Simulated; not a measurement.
The cell is LiCl, h-MgO type; cell and atoms were relaxed with r2SCAN. It is hexagonal, P6_3/mmc (No. 194); conventional cell a = 4.162 Å, c = 5.233 Å, 19.62 Å³ an atom. Li has 5 Cl at 2.40–2.62 Å; Cl has 5 Li at 2.40–2.62 Å.

```cif
data_structure
_symmetry_space_group_name_H-M 'P 1'
_symmetry_Int_Tables_number 1
_cell_length_a 4.1619
_cell_length_b 4.1619
_cell_length_c 5.2325
_cell_angle_alpha 90.000
_cell_angle_beta 90.000
_cell_angle_gamma 120.000
_cell_volume 78.49
loop_
_atom_site_label
_atom_site_type_symbol
_atom_site_fract_x
_atom_site_fract_y
_atom_site_fract_z
_atom_site_occupancy
Li1 Li 0.33333 0.66667 0.25000 1
Li2 Li 0.66667 0.33333 0.75000 1
Cl1 Cl 0.66667 0.33333 0.25000 1
Cl2 Cl 0.33333 0.66667 0.75000 1
```

4 runs of the program on this cell differ in the functional (and in the settings that go with it). Levels are in eV from each run's valence top; v1 is the last filled band, c1 the first empty one.

Run A, mean stress 0.0 GPa (compression positive):
```
point     v4     v3     v2     v1    c1    c2
    Γ  -1.41  -0.63  -0.63   0.00  6.30  8.67
    M  -1.89  -1.44  -1.00  -0.67  7.82  9.29
    K  -1.52  -1.44  -1.44  -1.01  8.81  8.84
    A  -1.03  -1.03  -1.03  -1.03  8.23  8.23
```

Run B, mean stress -0.3 GPa (compression positive):
```
point     v4     v3     v2     v1     c1     c2
    Γ  -1.52  -0.67  -0.67   0.00   8.01  10.54
    M  -2.04  -1.56  -1.08  -0.71   9.62  11.15
    K  -1.64  -1.56  -1.56  -1.09  10.63  10.66
    A  -1.10  -1.10  -1.10  -1.10  10.02  10.02
```

Run C, mean stress -0.1 GPa (compression positive):
```
point     v4     v3     v2     v1    c1     c2
    Γ  -1.45  -0.64  -0.64   0.00  6.98   9.42
    M  -1.95  -1.49  -1.03  -0.69  8.54  10.04
    K  -1.57  -1.49  -1.49  -1.04  9.54   9.57
    A  -1.06  -1.06  -1.06  -1.06  8.95   8.95
```

Run D, mean stress +0.1 GPa (compression positive):
```
point     v4     v3     v2     v1     c1     c2
    Γ  -1.50  -0.65  -0.65   0.00   7.67  10.12
    M  -2.02  -1.54  -1.07  -0.70   9.33  10.66
    K  -1.62  -1.54  -1.54  -1.07  10.34  10.41
    A  -1.08  -1.08  -1.08  -1.08   9.69   9.69
```

Question: Match the runs to r2SCAN, r2SCANh, PBE0, r2SCAN0.

Answer: A is r2SCAN, B is r2SCAN0, C is r2SCANh, D is PBE0. In order of the gap: r2SCAN 6.30, r2SCANh 6.98, PBE0 7.67, r2SCAN0 8.01 eV.

No spin polarisation. The prototype was imposed, so other structures may be more stable.

The program warns that its thresholds are loose for a hybrid's stress.

The meshes of the hybrids are coarse, so their gaps aren't converged to the digits shown.

Wall times with 4 atoms in the input: PBE band structure, 5.9 s; r2SCAN single point, 8.9 s; r2SCAN relaxation, 11 s; PBE relaxation, 27 s; r2SCAN0 single point, 1.7 min; PBE0 single point, 2 min; r2SCANh single point, 2.1 min. They ran on 2 threads (processor not recorded). Each time covers all that its run computed. The program was a development build.
